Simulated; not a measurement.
Is this Zr2Ge structure a true minimum?

All numbers below come from DFT PBE, scalar-relativistic, plane waves, PAW. Plane waves to 420 eV, a k mesh through Γ of 12×12×12 on the computed 3-atom cell and Gaussian smearing (0.10 eV); no spin polarisation.

The cell below (3 atoms, Fm-3m (No. 225)) is relaxed within its symmetry. It is a trial structure, and others of Zr2Ge can lie lower.

```xyz
3
Lattice="0.0000 3.2224 3.2224 3.2224 0.0000 3.2224 3.2224 3.2224 0.0000" Properties=species:S:1:pos:R:3 pbc="T T T"
Zr    1.6112    1.6112    1.6112
Zr    4.8336    4.8336    4.8336
Ge    0.0000    0.0000    0.0000
```

For the test a repeat of it with 6 atoms was strained at random by about 1.5 %, the atoms were moved at random (σ = 0.05 Å), and all was relaxed without symmetry on a coarse k mesh with 0.1 eV smearing.

The k mesh leaves about 4 meV/atom of noise in metals.

(1) What happens?

Results:

(1) It returns to Fm-3m (No. 225), within 1 meV/atom of the start's energy. No instability shows in this cell, though one random start can't exclude a very soft mode.

Cost: 3 runs of about 4.4 core-minutes in all, on Intel Xeon 6975P-C (Granite Rapids) (shared hosts).